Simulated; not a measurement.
**Rb2HfF6: reading a single point**

```yaml
crystal:
  lattice:
    - [3.37717, 5.67352, -0.00843]
    - [-3.23828, 5.59333, -0.09113]
    - [0.06471, -0.04498, 5.06669]
  atoms:
    - { symbol: Hf, position: [0.99398, 0.00266, 0.00851] }
    - { symbol: Rb, position: [0.33239, 0.33213, 0.69291] }
    - { symbol: Rb, position: [0.66660, 0.67076, 0.29855] }
    - { symbol: F, position: [0.16165, 0.67308, 0.19451] }
    - { symbol: F, position: [0.16398, 0.15387, 0.20343] }
    - { symbol: F, position: [0.67818, 0.14948, 0.19365] }
    - { symbol: F, position: [0.84010, 0.31985, 0.80748] }
    - { symbol: F, position: [0.31911, 0.84108, 0.80504] }
    - { symbol: F, position: [0.83033, 0.84573, 0.80024] }
```

Method: r2SCAN, no spin polarisation; PAW, plane waves to 500 eV, 3×3×4 (shifted by 0.5, 0, 0.5 steps) mesh, gaussian occupations (width 0.02 eV), atoms fixed.

(1) Is there a gap, and of what kind?

(2) What is the character of the valence top and the conduction bottom?

(3) Where is the largest force?

(4) Describe some of the short contacts.

(5) What is the formation energy?

(6) What does the stress say?

(7) Which element gives electrons and which takes them?

Origin: a known structure type with other elements, at an estimated volume, so it need not be a known compound. Caveats: an odd or shifted mesh can miss the band edges, so this level's true gap may be smaller; atoms or cell far from equilibrium.

Answers

(1) The gap on the k mesh is 6.67 eV; the mesh may miss the band edges, so the true gap of this level can be smaller.

(2) Within 0.7 eV of the edges, the states project mainly on F p (98 %) below the gap and on Hf d (70 %) above it.

(3) The largest is on F4: 1.52 eV/Å, components (-1.37, 0.60, -0.25). It makes 18° with the line to a nearest neighbour, Hf1 at 2.11 Å, pointing towards it.

(4) Hf–F at 2.04 Å: least valence density 0.73 e/Å³ and ELF 0.17 there. Rb–F at 3.13 Å: least valence density 0.05 e/Å³ and ELF 0.01 there, a closed-shell (ionic or weak) contact. Both are smooth PAW fields, read partly inside the augmentation spheres.

(5) -3.58 eV an atom against the elements' usual phases (free molecules for gases, crystals otherwise, with no correction for O₂ or N₂), so it is bound against them; other compounds may still compete. Relaxing would lower it.

(6) The pressure is -6.8 GPa (compression positive), so with the atoms held at these fractions the cell would first shrink; the forces are large, so a full relaxation may end otherwise. The principal stresses -9.2, -7.7, -3.4 GPa differ, so its shape would change too.

(7) Bader charges in e: Rb +0.94, Hf +2.89, F -0.79. In the mean Hf gives up most and F takes most.

Time and hardware: the run behind this (9 atoms in its input) took 2.3 min of wall time on one thread (processor not recorded). The program was a development build.
